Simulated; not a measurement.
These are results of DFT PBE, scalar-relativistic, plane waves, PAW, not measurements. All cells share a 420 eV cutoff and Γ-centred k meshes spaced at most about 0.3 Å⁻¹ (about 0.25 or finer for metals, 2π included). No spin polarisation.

All energies are static (0 K, no zero-point motion).

Question: Order these relaxed structures of Cd3Te by energy, lowest first, with the energy over the lowest of them.
A.

```
Cd Te
1.0
     3.60747    2.08277    4.93975
    -3.60747    2.08277    4.93975
     0.00000   -4.16554    4.93975
Cd Te
6 2
Direct
  0.98896 0.51104 0.75000
  0.75000 0.98896 0.51104
  0.51104 0.75000 0.98896
  0.01104 0.48896 0.25000
  0.25000 0.01104 0.48896
  0.48896 0.25000 0.01104
  0.50000 0.50000 0.50000
  0.00000 0.00000 0.00000
```

B.

```
Cd Te
1.0
     5.99880    0.00000    0.00000
     0.00000    5.99880    0.00000
     0.00000    0.00000    5.99880
Cd Te
6 2
Direct
  0.00000 0.50000 0.25000
  0.00000 0.50000 0.75000
  0.25000 0.00000 0.50000
  0.75000 0.00000 0.50000
  0.50000 0.75000 0.00000
  0.50000 0.25000 0.00000
  0.00000 0.00000 0.00000
  0.50000 0.50000 0.50000
```

Answer: A (0 meV/atom), B (135 meV/atom). Forms: A R-3c; B A15 type, Pm-3n. Counting Cd atoms around Te (those within 1.25 times the shortest such distance or 1.15 times the sum of covalent radii, 1.27 where that leaves under three; the shortest distance is added where it exceeds 1.18 times the sum of covalent radii): A has Te 6; B has Te 12 from 3.4 Å. Both come from invented guesses.

These runs have no spin–orbit coupling, which can matter for Te. Cells relaxed within their symmetry can be saddle points. Some candidate types were left out of the draw beforehand, so a known form may be missing.
